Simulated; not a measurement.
**Trial structures of SnGe3Se4: starts and ends**

Computed with DFT PBE, scalar-relativistic, plane waves, PAW. Settings: cutoff 420 eV, Γ-centred meshes spaced at most about 0.3 Å⁻¹, and about 0.25 Å⁻¹ or finer for metals (2π included), Gaussian smearing. No spin polarisation in the final relaxations.

Each guess was relaxed in cell and atoms at zero pressure, within the symmetry of its start. All energies are static (0 K, no zero-point motion). Coordination counts Ge or Se atoms around Sn (for each partner element, those within 1.25 times its shortest distance or 1.15 times the sum of covalent radii, where it is the nearest in units of that sum or under 1.3). For orderings, «n of Z unlike» gives the unlike atoms among the Z nearest shared sites at the start, averaged over those sites.

```
guess                                   made from  start group  V start (Å³/atom)  end group  V end (Å³/atom)  coordination at the end  gap on mesh (eV)  E over the lowest end (meV/atom)
    1  Sn/Ge on rock salt sites, 6.0 of 12 unlike        Pm-3m               24.9          ?                ?                        ?                 ?                                 ?
    2  Sn/Ge on rock salt sites, 6.0 of 12 unlike       I4/mmm               24.9     I4/mmm             24.1                     Sn 6                 0                                15
    3  Sn/Ge on rock salt sites, 3.0 of 12 unlike         R-3m               24.9       R-3m             23.9                     Sn 6              0.06                                 0
    4  Sn/Ge on rock salt sites, 4.0 of 12 unlike       P4/mmm               24.9     P4/mmm             24.1                     Sn 6                 0                                14
    5  Sn/Ge on rock salt sites, 5.0 of 12 unlike         Pmmm               24.9       Pmmm             24.0                     Sn 6                 0                                10
```

Guess 1 as it starts:

```
Sn Ge Se
1.0
     5.83778    0.00000    0.00000
     0.00000    5.83778    0.00000
     0.00000    0.00000    5.83778
Sn Ge Se
1 3 4
Direct
  0.00000 0.00000 0.00000
  0.50000 0.00000 0.50000
  0.00000 0.50000 0.50000
  0.50000 0.50000 0.00000
  0.50000 0.50000 0.50000
  0.00000 0.50000 0.00000
  0.50000 0.00000 0.00000
  0.00000 0.00000 0.50000
```

**Question.** Predict the end of this guess and its energy over the lowest end.

**Answer.** It ends in Sn and Ge ordered on rock salt sites, space group Pm-3m (No. 221), with a = 5.775 Å, 24.1 Å³/atom and no gap; its coordination is Sn 6. It lies 21 meV/atom over the lowest end, within the noise of guess 2 and so the highest of the set. Counting Ge or Se atoms around Sn, this end and the lowest (guess 3) both have Sn 6.

```cif
data_structure
_symmetry_space_group_name_H-M 'P 1'
_symmetry_Int_Tables_number 1
_cell_length_a 5.7752
_cell_length_b 5.7752
_cell_length_c 5.7752
_cell_angle_alpha 90.000
_cell_angle_beta 90.000
_cell_angle_gamma 90.000
_cell_volume 192.62
loop_
_atom_site_label
_atom_site_type_symbol
_atom_site_fract_x
_atom_site_fract_y
_atom_site_fract_z
_atom_site_occupancy
Sn1 Sn 0.00000 0.00000 0.00000 1
Ge1 Ge 0.50000 0.00000 0.50000 1
Ge2 Ge 0.00000 0.50000 0.50000 1
Ge3 Ge 0.50000 0.50000 0.00000 1
Se1 Se 0.50000 0.50000 0.50000 1
Se2 Se 0.00000 0.50000 0.00000 1
Se3 Se 0.50000 0.00000 0.00000 1
Se4 Se 0.00000 0.00000 0.50000 1
```

Formation energies are uncorrected and refer to the elements' standard structures at the same level. The references include grey tin.

**Question.** Is the lowest end bound against the elements?

**Answer.** Yes: its formation energy is −0.261 eV/atom. It lies below the elements, which doesn't yet make it stable against other compounds or structures.

The zero gap of Pmmm, P4/mmm, I4/mmm, Pm-3m may come from the functional, which often closes small gaps, or the cell may be a true semimetal. The reference form of Se is held partly by dispersion forces, which this level lacks. Cells relaxed within their symmetry can be saddle points. A lower structure may well exist outside this small set. Some types were kept out of the candidates beforehand, so the set may lack a known form.

Time and hardware: 5 of the runs behind this (PBE cell relaxation; inputs of 8 atoms) took 31 s to 5.1 min of wall time each (median 3.4 min), on one thread of Intel Xeon 6975P-C (Granite Rapids). Launch command: `dft run input.yaml --threads 1 --pin off --max-ram 2560MiB --backend cpu --events-out ev --progress --plain --runs-dir out`. The hosts were shared with other jobs. The program was a development build.
